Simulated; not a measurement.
N started on an As site next to As started in the widest void in zincblende GaAs, 65 atoms, charge −1

All numbers come from an electronic-structure code (PAW, plane waves, no spin–orbit coupling) at the single k point (¼, ¼, ¼) without its symmetry partners. The atoms were relaxed with PBEsol in a fixed cell; other functionals are single points on those atoms unless said otherwise. The valence top and gap of the host come from its small cell on a dense mesh, with the band extrema sought between the mesh points, lined up by the mean potential, PBEsol gap 0.42 eV, r²SCAN gap 0.99 eV. The charge correction uses an assumed dielectric constant of 12.9.

Cell: a = 11.320 Å, b = 11.320 Å, c = 11.320 Å, α = 90.00°, β = 90.00°, γ = 90.00°.

Nearest atoms after relaxation, from the placed atom (for vacancies from the middle of the vacant sites): As at 1.85 Å, Ga at 1.85 Å, Ga at 1.90 Å, As at 3.30 Å, Ga at 3.33 Å, As at 3.38 Å, As at 3.43 Å, Ga at 3.49 Å.

Chemical potentials μ are those of reference phases of the elements at zero temperature by the same functional (the usual solids, diamond for C, grey Sn, and the molecules H2, N2, O2, F2, Cl2, Br2 and S8).

```csv
functional,E(defect) − E(host) − Σ nμ + q·E_VBM (eV),monopole (eV),alignment (eV),formation energy at E_F = VBM (eV),moment (μB),"wall time, shared host"
PBEsol,2.90,0.14,-0.03,3.01,0 (no spin),49 s on NVIDIA H100 (relaxation)
r²SCAN,3.44,0.14,-0.03,3.55,0 (no spin),12 s on NVIDIA H100
```

Q: How does the monopole term follow by hand for this cubic cell?

A: q²·α·e²/(4πε₀)/(2εL) with the Madelung constant α = 2.837 and e²/4πε₀ = 14.40 eV·Å: 1 × 2.837 × 14.40 / (2 × 12.9 × 11.320) = 0.14 eV.

r²SCAN one-electron levels near the gap (the ten most localised at most), from the host's valence top, not corrected for the charge's images:

```tsv
level (eV)	spin	filling	atoms sharing it	element of the atom with most weight
-0.28	both	2.00	51.4	spread
0.08	both	2.00	5.8	N
0.26	both	2.00	7.6	As
```

All elements are taken at their own reference at once; growth conditions shift these energies, within the limits that competing phases set.

One k point and a cell of this size can leave errors of several tenths of an eV in such numbers.
